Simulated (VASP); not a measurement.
Input of a VASP 6.6.1 run:

Contents of INCAR:

```
ALGO     = Normal         # electronic algorithm
EDIFF    = 1E-7           # SCF threshold, eV
ENCUT    = 520            # plane-wave cutoff, eV
GGA      = PE             # functional
ISIF     = 2              # what is computed and relaxed
ISMEAR   = 1              # smearing method
KPAR     = 2            
LASPH    = T              # aspherical terms in the spheres
LCHARG   = F              # write CHGCAR
LREAL    = F              # projectors in reciprocal space
LWAVE    = F              # write WAVECAR
NBANDS   = 38             # bands
NELM     = 100            # most SCF steps
PREC     = Accurate       # precision mode
SIGMA    = 0.1            # smearing width, eV
```

Contents of KPOINTS:

```
k-points
0
Gamma
  19 19 5
```

The input POSCAR:

```
Re                                      
1.0
    2.7757631600      0.0000000000      0.0000000000
   -1.3878815800      2.4038813900      0.0000000000
    0.0000000000      0.0000000000     17.9016609400
  Re            
     8
Direct
     0.0000000000000000    0.0000000000000000    0.0000000000000000
     0.3333330000000032    0.6666669999999968    0.1250000000000000
     0.0000000000000000    0.0000000000000000    0.2500000000000000
     0.3333330000000032    0.6666669999999968    0.3750000000000000
     0.6666669999999968    0.3333330000000032    0.5000000000000000
     0.3333330000000032    0.6666669999999968    0.6250000000000000
     0.6666669999999968    0.3333330000000032    0.7500000000000000
     0.3333330000000032    0.6666669999999968    0.8750000000000000
```

Potentials or basis: VASP PAW PBE potentials, release 64 (Re).

The run is started by

```sh
$ cat potpaw_PBE.64/Re/POTCAR > POTCAR
$ mpirun -np 2 vasp_std > vasp.out
```

**Question.** Estimate the band gap on the k mesh.

**Answer.** None (metal or under the smearing width).

**Question.** Estimate the pressure.

**Answer.** -0.1 GPa.

Forces on the atoms (eV/Å):
```
Re   0.000  0.000  0.006
Re   0.000  0.000  0.000
Re   0.000  0.000 -0.006
Re   0.000  0.000  0.000
Re   0.000  0.000  0.006
Re   0.000  0.000  0.000
Re   0.000  0.000 -0.006
Re   0.000  0.000  0.000
```

Spin-orbit coupling is left out, which matters for the levels of Re.

The PBE single point behind this (8 atoms in its input) took 6.4 min of wall time on 2 MPI ranks of Intel Xeon 6975P-C (Granite Rapids). The host was shared with other jobs, which can slow a run.
